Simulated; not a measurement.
## Settings compared: CuBiSCl2

Input:

```yaml
crystal:
  lattice:
    - [3.913512, 0.0, 0.0]
    - [1.956756, -6.756746, 0.0]
    - [0.0, 0.0, -8.696255]
  atoms:
    - { symbol: Cl, position: [0.34378, 0.31244, 0.43785] }
    - { symbol: Cl, position: [0.65622, 0.68756, 0.93785] }
    - { symbol: Cl, position: [0.65622, 0.68756, 0.56215] }
    - { symbol: Cl, position: [0.34378, 0.31244, 0.06215] }
    - { symbol: Bi, position: [0.29152, 0.41696, 0.75] }
    - { symbol: Bi, position: [0.70848, 0.58304, 0.25] }
    - { symbol: Cu, position: [0.0, 0.0, 0.5] }
    - { symbol: Cu, position: [0.0, 0.0, 0.0] }
    - { symbol: S, position: [0.91903, 0.16194, 0.75] }
    - { symbol: S, position: [0.08097, 0.83806, 0.25] }
  symmetry: { tolerance: 0.0003 }
kpoints:
  mp_grid: { grid: [5, 5, 2], shift: [0, 0, 0] }
magnetization:
  spin_polarized: false
scf:
  occupations: { method: fermi_dirac, width: 0.0593 }
hamiltonian:
  pseudopotentials: { kind: paw }
  xc: pbe
total_charge: 1
basis:
  ecutwfc: 420
output:
  forces: true
  stress: true
  eigenvalues: true
```

The command:

```bash
dft run input.yaml --threads 1 --pin off --max-ram 2560MiB --backend cpu --events-out ev --progress --plain --runs-dir out
```

Origin of the cell: a known structure type with other elements, at an estimated volume, so it need not be a known compound.

Output of this run (shortened):

```
Pseudopotentials: kind: paw
Pseudopotential: Cl, paw, valence charge 7, recommended cutoff 420 eV (normal), Cl.paw
Pseudopotential: Bi, paw, valence charge 15, recommended cutoff 420 eV (normal), Bi.paw
Pseudopotential: Cu, paw, valence charge 19, recommended cutoff 420 eV (normal), Cu.paw
Pseudopotential: S, paw, valence charge 6, recommended cutoff 420 eV (normal), S.paw
Functional definition: PBE
  exchange = pbe_x(kappa = kappa, mu = beta*pi^2/3)
  correlation = pbe_c(beta = beta)
Crystal: 10 atoms, lattice volume = 229.952 Å³
Basis set: ecut = 420 eV, 4517 PW (Γ), exchange–correlation on 54×96×120 points (8 copies of the dense FFT grid, shifted against one another)
Bands: 65, of which v1, the nominal top of the filled ones, is band 54 counted from 1 (53 counted from 0)
Symmetry: 8 space group operations
[… 10 lines left out …]
Initial density: superposition of atomic densities (neutral atoms scaled as one to the charged cell's electrons: chi_scale 0, normalization atom), corrected by the library's trained network
Functional: x = pbe(κ = 0.804, μ = 0.219515), c = pbe(β = 0.066725)
SCF iter   1: F=—  HF=-44178.774940 eV  Δρ=5.73e-2  dr2=5.26e0  defer=1
SCF iter   2: F=—  HF=-44178.100473 eV  Δρ=2.01e-2  dr2=1.40e0  defer=53
SCF iter   3: F=—  HF=-44177.852823 eV  Δρ=2.49e-2  dr2=1.25e0  defer=53
SCF iter   4: F=—  HF=-44177.705505 eV  Δρ=1.34e-2  dr2=3.63e-1  defer=53
SCF iter   5: F=—  HF=-44177.671346 eV  Δρ=5.71e-3  dr2=6.13e-2  defer=53
SCF iter   6: F=—  HF=-44177.667166 eV  Δρ=2.01e-3  dr2=8.46e-3  defer=53
SCF iter   7: F=—  HF=-44177.666203 eV  Δρ=1.00e-3  dr2=1.67e-3  defer=53
SCF iter   8: F=—  HF=-44177.665930 eV  Δρ=7.74e-5  dr2=9.35e-6  defer=53
SCF iter   9: F=—  HF=-44177.665870 eV  Δρ=2.21e-5  dr2=1.04e-6  defer=53
SCF iter  10: F=—  HF=-44177.665872 eV  Δρ=7.16e-6  dr2=1.80e-7  defer=53
SCF iter  11: F=-44177.665872 eV  HF=-44177.665872 eV  Δρ=2.31e-6  dr2=3.42e-8
SCF 1 converged in 11 iterations: F = -44177.665872 eV  dr2 = 3.42e-8
SCF converged after 11 iterations
Free energy (F): -44177.665872 eV
Harris-Foulkes:  -44177.665872 eV  (|F-HF|=2.87e-8)
Internal energy: -44177.596316 eV  (E = F + TS)
E sigma→0 (E₀):  -44177.631094 eV
Entropy (-TS):   -0.069556 eV (-6.956 meV/atom)
Fermi energy:    6.437126 eV
--- Per-component energies (eV) ---
  E_band       = -1341.851926
  E_kinetic    = 2039.936292
  E_local      = -16045.339720  (includes V_loc(G=0)·N_el)
  E_nonlocal   = 2099.149779
  E_hartree    = 6618.613123
  E_xc         = -1089.031032
  E_vxc        = -1161.599848  (∫ρ·V_xc dr)
  E_paw        = -28509.163132  (= ΣΔE_a)
  E_vpaw       = -1511.217261  (= ΣTr[D̂ρ^β])
  E_aug_tail   = 0.000058  (compensation charges beyond the density's cutoff)
  E_ewald      = -9291.761683
  E_smearing   = -0.069556  (= −TS)
  E_deformation_potential = 12.638884  (in the stress; not in F)
  Σ components = -44177.665872   (vs F -44177.665872, Δ=0.00e0)
--- Forces (eV/Å), atoms counted from 1 ---
  atom   1  Cl     0.000000     0.666724    -0.144005
  atom   2  Cl     0.000000    -0.666724    -0.144005
[… 3 lines left out …]
  atom   6  Bi     0.000000     0.890323     0.000000
  atom   7  Cu     0.000000     0.000000     0.000000
  atom   8  Cu     0.000000    -0.000000     0.000000
  atom   9  S      0.000000     1.847670     0.000000
  atom  10  S      0.000000    -1.847670     0.000000
  max |Σ_I F_I| component: 2.22e-16 eV/Å
--- Stress (GPa, compression-positive) ---
        3.276148       0.000000       0.000000
        0.000000      -0.129054       0.000000
        0.000000       0.000000      -3.280179
  P = ⅓ Tr σ = -0.0444 GPa (-0.444 kbar)
```

The same input was run again with these changes:

1. `scf.initial_density.chi_scale` default → 0.1
2. `scf.initial_density.chi_scale` default → 0.0
3. `scf.n_extra_bands` default → 8; `crystal.symmetry` { tolerance: 0.0003 } → { detect: false }
4. `basis.xc_grid` default → 2

```csv
run,end,SCF iterations,P (GPa),max force component (eV/Å),moment (μB),ΔE(σ→0) (meV/atom)
base,converged,11,–,1.848,–,0
1,converged,14,–,1.848,–,0.00
2,converged,12,–,1.848,–,0.00
3,converged,11,–,1.848,–,0.00
4,converged,11,–,1.848,–,0.00
```

Energies are compared only where functional, datasets, charge and starting cell are the same.

Caveats of the base run: charged cell with a uniform background, whose pressure depends on convention; no moments, though an odd count or open d shells may carry them; no spin-orbit coupling, though heavy elements are present; the k mesh is coarse if the cell is a metal.

The base run ran for 21 s of wall time on 1 CPU thread(s) of a shared host, from the program's own first density.
